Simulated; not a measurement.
**Structure search for MgBe2SeO2**

All numbers below come from DFT PBE, scalar-relativistic, plane waves, PAW. Settings: cutoff 420 eV, Γ-centred meshes spaced at most about 0.3 Å⁻¹, and about 0.25 Å⁻¹ or finer for metals (2π included), Gaussian smearing. Spin is collinear in cells that carry moments; the others ran without spin or lost their moments.

The zero of energy is the elements' standard structures at the same level (O₂ as a molecule); no fitted shifts are applied.

All energies are static (0 K, no zero-point motion). Larger cells and other orderings weren't all tried, so the list isn't exhaustive. For metals, differences of a few meV/atom aren't resolved. Weakly bound directions are ill-defined at this level, which has no dispersion term (I4/mmm at 16.4 Å³/atom, Cmmm at 15.7 Å³/atom, Cmmm at 16.7 Å³/atom), and this can change margins and order among such cells. Kohn–Sham gaps at this level usually fall short of measured ones. The zero gap of P6/mmm may come from the functional, which often closes small gaps. The reference form of Se is held partly by dispersion forces, which this level lacks. The magnetic state reached may not be the lowest.

Invented guesses were relaxed alike, and ends that match in structure, energy and magnetic state were merged. ΔE counts from the first row. Coordination counts O or Se atoms around Be and Mg (for each partner element, those within 1.25 times its shortest distance or 1.15 times the sum of covalent radii, where it is the nearest in units of that sum or under 1.3; a plus sign parts groups by distance over the sum of covalent radii; the shortest distance is added where it exceeds 1.18 times the sum of covalent radii; a slash parts the counts of unlike sites). The ends were matched against large subsets of the Crystallography Open Database and the Materials Project, so a missing match doesn't prove that a structure is unreported.

```
#            reached from  type and space group  atoms  Å³/atom               coordination  ΔE (meV/atom)  gap on mesh (eV)           moments  in databases
1  TbNi2B2C type (I4/mmm)      I4/mmm (No. 139)      6     11.8               Mg 4+2, Be 4              0              2.86              none      no match
2  CeB2Ir2C type (I4/mmm)      I4/mmm (No. 139)      6     16.4                 Mg 4, Be 4             82              1.98              none      no match
3  CeAlCu2Ni2 type (Cmmm)         Cmmm (No. 65)      6     15.7                 Mg 4, Be 4            408              0.00              none      no match
4   CeB2Ir2Rh type (Cmmm)         Cmmm (No. 65)      6     16.7                 Mg 4, Be 4            410              0.00              none      no match
5             random cell      P6/mmm (No. 191)      6     11.6               Mg 2+6, Be 3           1556              0.00  parallel, 0.4 μB      no match
6             random cell       P-6m2 (No. 187)      6     13.1  Mg 2+6, Be 5/6 from 2.6 Å           1567              0.00              none      no match
```

The lowest: Space group I4/mmm (No. 139), tetragonal, a = 3.435 Å, c = 11.955 Å. Around Mg lie 4 Se at 2.43 Å and 2 O at 2.54 Å; Be has 4 O at 1.77 Å; around Se lie 4 Mg at 2.43 Å; around O lie 4 Be at 1.77 Å and 1 Mg at 2.54 Å. Its energy over the elements is −1.732 eV/atom. It lies below the elements, which doesn't yet make it stable against other compounds or structures. An observed structure of this formula, if there is one, may be missing.

Space group I4/mmm (No. 139). a = 3.435 Å, b = 3.435 Å, c = 11.955 Å, α = 90.00°, β = 90.00°, γ = 90.00°
```tsv
atom	site	symmetry	x	y	z
Mg	2a	4/mmm	0.0000	0.0000	0.0000
Be	4d	-4m2	0.0000	0.5000	0.2500
Se	2b	4/mmm	0.5000	0.5000	0.0000
O	4e	4mm	0.0000	0.0000	0.2127
```

The second: Space group I4/mmm (No. 139), tetragonal, a = 3.474 Å, c = 16.306 Å. Around Mg lie 4 Se at 2.46 Å; Be is surrounded by 4 O at 1.74 Å; Se has 4 Mg at 2.46 Å; around O lie 4 Be at 1.74 Å. Counting O or Se atoms around Be and Mg, the first has Mg 4+2, Be 4 and the second has Mg 4, Be 4. Cells relaxed within their symmetry can be saddle points.

```
Mg Be Se O
1.0
    -1.73676    1.73676    8.15298
     1.73676   -1.73676    8.15298
     1.73676    1.73676   -8.15298
Mg Be Se O
1 2 1 2
Direct
  0.50000 0.50000 0.00000
  0.24819 0.24819 0.00000
  0.75181 0.75181 0.00000
  0.00000 0.00000 0.00000
  0.25000 0.75000 0.50000
  0.75000 0.25000 0.50000
```

Some candidate types were left out of the draw beforehand, so a known form may be missing.
